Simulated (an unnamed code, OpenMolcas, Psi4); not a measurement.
## A small benchmark: atomisation enthalpy at 298 K

8 molecules with nitrogen; the atomisation enthalpy at 298 K in kJ/mol, computed less measured. Shapes, held fixed at every level: PBE0-D4/def2-TZVP. Flexible molecules stand in one conformer, not always the lowest. Thermal terms are harmonic and unscaled (PBE0-D4/def2-TZVP); the spin-orbit lowering of the free atoms is taken from their spectra. Programs: unnamed code, OpenMolcas 26.06, Psi4 1.11. A level may come from different programs for different species; with the same settings they agree closely. Measured values: Active Thermochemical Tables, CRC Handbook of Chemistry and Physics, NIST-JANAF tables.

Levels: A = HF/3-21G; B = SPW92/def2-TZVPP; C = B3LYP/6-31G* (Cartesian functions); D = MP2/def2-TZVPP; E = CCSD(T)/def2-SVP.

| molecule | from tabulated heats | A | B | C | D | E |
| --- | --- | --- | --- | --- | --- | --- |
| HNC (hydrogen isocyanide) | 1215 | -574 | +202 | -28 | -11 | -79 |
| NOF (nitrosyl fluoride) | 867 | -909 | +366 | +14 | +35 | -96 |
| HOCN (cyanic acid) | 1671 | -923 | +354 | -39 | +14 | -121 |
| HNO3 (SMILES O=NOO) | 1451 | -1418 | +569 | -19 | -1 | -188 |
| C2F3N (cyanotrifluoromethane) | 2640 | -1261 | +624 | +1 | +66 | -140 |
| C2H3N (SMILES [C-]#[N+]C) | 2397 | -909 | +359 | -28 | -39 | -134 |
| CH3NO (formamide) | 2286 | -1028 | +424 | -29 | -23 | -153 |
| CH4N2O (urea) | 3029 | -1424 | +579 | -57 | -45 | -229 |

(1) Sum up the errors.

## Answers

(1) 
```json
{"level": "HF/3-21G", "kind": "Hartree–Fock", "mean error": "-1055.8", "mean absolute error": "1055.8", "worst case": "CH4N2O"}
{"level": "SPW92/def2-TZVPP", "kind": "LDA", "mean error": "+434.6", "mean absolute error": "434.6", "worst case": "C2F3N"}
{"level": "B3LYP/6-31G* (Cartesian functions)", "kind": "global hybrid", "mean error": "-23.1", "mean absolute error": "26.9", "worst case": "CH4N2O"}
{"level": "MP2/def2-TZVPP", "kind": "perturbation theory", "mean error": "-0.5", "mean absolute error": "29.2", "worst case": "C2F3N"}
{"level": "CCSD(T)/def2-SVP", "kind": "coupled cluster or CI", "mean error": "-142.5", "mean absolute error": "142.5", "worst case": "CH4N2O"}
```

On this set B3LYP/6-31G* (Cartesian functions) has the smallest mean absolute error and HF/3-21G the largest. HF/3-21G is too low in 8 of 8; SPW92/def2-TZVPP is too high in 8 of 8; B3LYP/6-31G* (Cartesian functions) is too low in 6 of 8; CCSD(T)/def2-SVP is too low in 8 of 8. The heats of C2F3N come from older tables and can be uncertain by 10 kJ/mol or more. The tabulated values of NOF, C2H3N, CH4N2O are in doubt (older tables, estimates, or at odds with other calculations) and kept here. Over the 5 molecules whose values aren't doubted the mean absolute errors are A 1040.8; B 434.6; C 23.2; D 23.0; E 136.2. The smallest two are near a tie. A functional in a double-zeta set wins here by errors that cancel. Where a negative error exceeds the measured value, the molecule comes out unbound. Hartree–Fock lacks correlation and underbinds. Rows in very small basis sets show the basis more than the method. Correlated wave functions converge slowly with the basis. T1 is large for HNO3 (0.025), so single-reference values are less sure there. The set is small.

Run times, on various AMD EPYC, Arm Neoverse and Intel Xeon processors (where recorded): CCSD(T)/def2-SVP single point in the unnamed code (8 runs, 3 to 8 atoms), 0.2 to 4.4 s each on 2 to 4 threads; CCSD(T)/def2-TZVPP single point in the unnamed code (8 runs, 3 to 8 atoms), 0.5 s to 1.7 min each on 2 to 4 threads; PBE0-D4/def2-TZVP vibrational analysis in the unnamed code (8 runs, 3 to 8 atoms), 2.4 to 83 s each on 2 to 4 threads. The times give a sense of scale. Some hosts were shared, so the times are rough. The unnamed code was a development build.
